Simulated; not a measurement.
**ZrH2 (fluorite): a single-point run**

Aim: a sound single-point run of ZrH2 (fluorite). The structure is shown as the input types it.

Program: an electronic-structure code. Level of theory: DFT PBE, scalar-relativistic, plane waves, PAW. These are calculated values, not measurements.

2 further runs of the same task are left out: 2 set aside as unsound or not needed.

## (1) The structure to begin with

It takes space group Fm-3m (No. 225, cubic). The conventional cell has a = 4.809 Å, b = 4.809 Å, c = 4.809 Å, α = 90.00°, β = 90.00°, γ = 90.00°. Around Zr (site symmetry m-3m) lie 8 H at 2.08 Å. H (site symmetry -43m) is surrounded by 4 Zr at 2.08 Å.

Coordinates:

```
CELL_PARAMETERS angstrom
0.00000 2.40445 2.40445
2.40445 0.00000 2.40445
2.40445 2.40445 0.00000
ATOMIC_POSITIONS crystal
Zr 0.00000 0.00000 0.00000
H 0.25000 0.25000 0.25000
H 0.75000 0.75000 0.75000
```

## (2) The run

input.yaml

```yaml
crystal:
  lattice:
    - [0.0, 2.4044520248, 2.4044520248]
    - [2.4044520248, 0.0, 2.4044520248]
    - [2.4044520248, 2.4044520248, 0.0]
  atoms:
    - { symbol: Zr, position: [0.0, 0.0, 0.0] }
    - { symbol: H, position: [0.25, 0.25, 0.25] }
    - { symbol: H, position: [0.75, 0.75, 0.75] }
basis:
  ecutwfc: 420
  ecutrho_ratio: 4
kpoints:
  mp_grid: { grid: [8, 8, 8] }
hamiltonian:
  xc: pbe
scf:
  occupations: { method: fixed }
  max_iter: 100
output:
  forces: true
  stress: true
```

On the command line:

```console
$ dft run input.yaml --threads 4 --pin off --max-ram 6144MiB --backend cpu --events-out ev --progress --plain --runs-dir out
```

**Question.** How will this run end, and is anything wrong with its input?

The run converged and reported no error, with warnings (band overlap at count, metallic iterate, unresolved pair at count). Its log warns: «a fill by count may have filled part of one level: at k-index 4 the highest filled band, 12.602371 eV, and the lowest empty band, 12.602371 eV, stand 0.000e0 eV apart ...»

In the input, scf.occupations.method is fixed; scf.occupations.width is missing. The risk: fixed occupations where they can't hold. It still converged here, which does not make the setting sound.

To check: set scf.occupations.method to gaussian and scf.occupations.width to 0.05.

Two timed runs behind this (inputs of 3 atoms) needed 0.3 s of wall time each, on 4 threads of Intel Xeon Platinum 8488C (Sapphire Rapids). For example: PBE single point, 0.3 s. The hosts were shared with other jobs. The program was a development build.
